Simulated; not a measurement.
InGa3N4, ordered on the zincblende lattice (Pmm2) with 8 atoms a cell, relaxed with r2SCAN. The symmetry is Pmm2 (No. 25, orthorhombic); a = 3.256 Å, b = 6.553 Å, c = 4.622 Å in the conventional setting, 12.33 Å³ an atom. Ga has 4 N at 1.95–1.98 Å; N has 3 Ga at 1.94–1.96 Å and 1 In at 2.14 Å; Ga has 4 N at 1.94–1.98 Å; N has 4 Ga at 1.98 Å; In has 4 N at 2.12–2.14 Å; N has 2 Ga at 1.95 Å and 2 In at 2.12 Å.

```
CELL_PARAMETERS angstrom
3.25611 0.00000 0.00000
0.00000 6.55336 0.00000
0.00000 0.00000 4.62228
ATOMIC_POSITIONS crystal
Ga 0.00000 0.75989 0.99969
N 0.50000 0.76847 0.23561
Ga 0.50000 0.00000 0.49711
N 0.00000 0.00000 0.73966
Ga 0.00000 0.24011 0.99969
N 0.50000 0.23153 0.23561
In 0.50000 0.50000 0.49858
N 0.00000 0.50000 0.79403
```

The questions ask for values computed with a PAW code on this geometry. All values are calculated for a non-magnetic cell, which may be hypothetical.

Given (8×4×6 mesh): With r2SCAN the gap is 1.26 eV and direct, at Γ.

(1) How does the gap change from r2SCAN to PBE (8×4×6)?

(2) Estimate the gap with PBE+SOC on 8×4×6.

(3) What does HSE06 give for the gap (4×2×4 mesh)?

(4) What does PBE0 give for the gap (4×2×4 mesh)?

(5) What do these levels agree on?

Answers

(1) The PBE gap is direct at Γ: 0.90 eV. The gap differs by -0.36 eV from r2SCAN's.

(2) With PBE+SOC the gap is 0.90 eV and direct, at Γ. Spin-orbit coupling itself accounts for 0.00 eV. The gap differs by -0.36 eV from r2SCAN's.

(3) With HSE06 the gap is 2.05 eV and direct, at Γ. The gap differs by +0.79 eV from r2SCAN's.

(4) PBE0 gives a direct gap of 2.75 eV at Γ. The gap differs by +1.49 eV from r2SCAN's.

(5) r2SCAN covers 31 % of the step from PBE to HSE06. Spin-orbit coupling moves the least or the direct gap by up to 0.01 eV, so it can be left out where a tenth of an eV counts. All these functionals give a gap of the same kind, direct.

Only the levels marked +SOC include spin-orbit coupling.

The meshes of the hybrids are coarse, so their gaps aren't converged to the digits shown.

Run times: 7 timed runs behind this (inputs of 8 atoms) took 16 s to 1.7 min of wall time each (median 48 s), on 2 threads of AMD EPYC 7R13 (Zen 3), plus one NVIDIA H100 GPU for 3 of the runs. For example: PBE band structure, 16 s on 2 threads; r2SCAN single point, 20 s on 2 threads; PBE0 single point, 48 s on one NVIDIA H100 GPU, with 2 threads; PBE relaxation, 68 s on 2 threads; HSE06 single point, 74 s on one NVIDIA H100 GPU, with 2 threads; r2SCAN relaxation, 1.7 min on 2 threads. This isn't a like-for-like benchmark. The hosts were shared with other jobs. The program was a development build.
